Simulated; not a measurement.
# NaGdS2 (NaFeO2 type): exact exchange against the cheap answer (a further series)

An exercise on one series of results from a longer session: the logs are not shown, and one member is left open.

Computed with an electronic-structure code (DFT at several levels, plane waves, PAW, unless a step's input says otherwise).

2 further runs of the same task are left out: 2 set aside as unsound or not needed.

### The system as given

It takes space group R-3m (No. 166, trigonal). The conventional cell has a = 4.018 Å, b = 4.018 Å, c = 19.874 Å, α = 90.00°, β = 90.00°, γ = 120.00°. Na (site symmetry -3m) is surrounded by 6 S at 2.93 Å. Gd (site symmetry -3m) has 6 S at 2.78 Å as nearest neighbours. Around S (site symmetry 3m) lie 3 Gd at 2.78 Å and 3 Na at 2.93 Å.

Coordinates:

```cif
data_structure
_symmetry_space_group_name_H-M 'R-3m:H'
_symmetry_Int_Tables_number 166
_cell_length_a 4.0180
_cell_length_b 4.0180
_cell_length_c 19.8744
_cell_angle_alpha 90.000
_cell_angle_beta 90.000
_cell_angle_gamma 120.000
_cell_volume 277.87
loop_
_atom_site_label
_atom_site_type_symbol
_atom_site_symmetry_multiplicity
_atom_site_Wyckoff_symbol
_atom_site_fract_x
_atom_site_fract_y
_atom_site_fract_z
_atom_site_occupancy
Na1 Na 3 b 0.66667 0.33333 0.83333 1
Gd1 Gd 3 a 0.00000 0.00000 0.00000 1
S1 S 6 c 0.33333 0.66667 0.92300 1
```

An earlier run on this cell at PBE+U (U_eff = 6 eV on Gd 4f) gave 0.87 GPa at 23.156 Å³/atom (8×8×8 mesh), gap on the mesh 1.94 eV, moments in the atoms' spheres Gd 6.98 μB.

All runs below keep this geometry.

Levels to run, all on a 4×4×4 mesh: HSE06 form (screening 0.4 Å⁻¹); PBE0 + D4; r²SCAN0 form (fraction 0.15). Hardware: 4 threads of Arm Neoverse V1, shared host.

An earlier series ran PBE with U = 6 eV on Gd 4f on this mesh: volume 23.156 Å³/atom, pressure 0.95 GPa, gap on the mesh 1.94 eV, moments in the atoms' spheres Gd 6.98 μB.

The first run:

Input file input.yaml:

```yaml
crystal:
  lattice:
    - [2.0089878997, 1.1598897047, 6.624798002]
    - [-2.0089878997, 1.1598897047, 6.624798002]
    - [0.0, -2.3197794094, 6.624798002]
  atoms:
    - { symbol: Na, position: [0.5, 0.5, 0.5] }
    - { symbol: Gd, position: [0.0, 0.0, 0.0], spin: 7.68 }
    - { symbol: S, position: [0.2563294065, 0.2563294065, 0.2563294065] }
    - { symbol: S, position: [0.7436705935, 0.7436705935, 0.7436705935] }
basis:
  ecutwfc: 420
  ecutrho_ratio: 4
kpoints:
  mp_grid: { grid: [4, 4, 4] }
hamiltonian:
  xc: { preset: hse06, exx: { coeff: 0.25, omega: 0.4 } }
scf:
  occupations: { method: gaussian, width: 0.05 }
  n_extra_bands: 16
output:
  forces: true
  stress: true
  eigenvalues: true
  populations: true
  hubbard: { sites: [{ species: Gd, l: f }] }
  dos: { projected: true, de: 0.02 }
magnetization:
  spin_polarized: true
checkpoint:
  read: start.run
  write: ck
  compress: false
  write_wavefunctions: false
  write_every: 100000
```

start.run holds the state of a PBE+U run on this cell.

Command:

```console
$ dft run input.yaml --threads 4 --pin off --max-ram 6144MiB --backend cpu --events-out ev --progress --plain --runs-dir out
```

Among the steps run: HSE06 form (screening 0.4 Å⁻¹); PBE0 + D4; r²SCAN0 form (fraction 0.15).

One table of the session follows, with a row left open; its other results are not shown here.

| level | gap on the mesh (eV) |
| --- | --- |
| PBE with U = 6 eV on Gd 4f (earlier series) | 1.94 |
| HSE06 form (screening 0.4 Å⁻¹) | ? |
| PBE0 + D4 | 3.57 |
| r²SCAN0 form (fraction 0.15) | 3.18 |

**Question.** Estimate the row for HSE06 form (screening 0.4 Å⁻¹).

The run gave: gap on the mesh (eV): 2.51. In the column «gap on the mesh (eV)» it lies between PBE with U = 6 eV on Gd 4f (earlier series) (1.94) and r²SCAN0 form (fraction 0.15) (3.18).

Limits of these values: Gaps are over this coarse mesh alone, and total energies of different levels can't be compared. The program warned that the SCF threshold is loose for the stress of this hybrid run. Warnings in the runs' records: stability check not made, stress scf threshold loose, stress exchange threshold loose.

Time and hardware: 5 timed runs behind this (inputs of 4 atoms) needed 2.5 to 61 s of wall time each (median 48 s), on 4 threads of Arm Neoverse V1. Of these: PBE+U single point, 2.5 s; PBE+U fixed-volume relaxation, 32 s. The times give a sense of scale, and aren't a controlled comparison. The machines were shared, and the program was a development build.
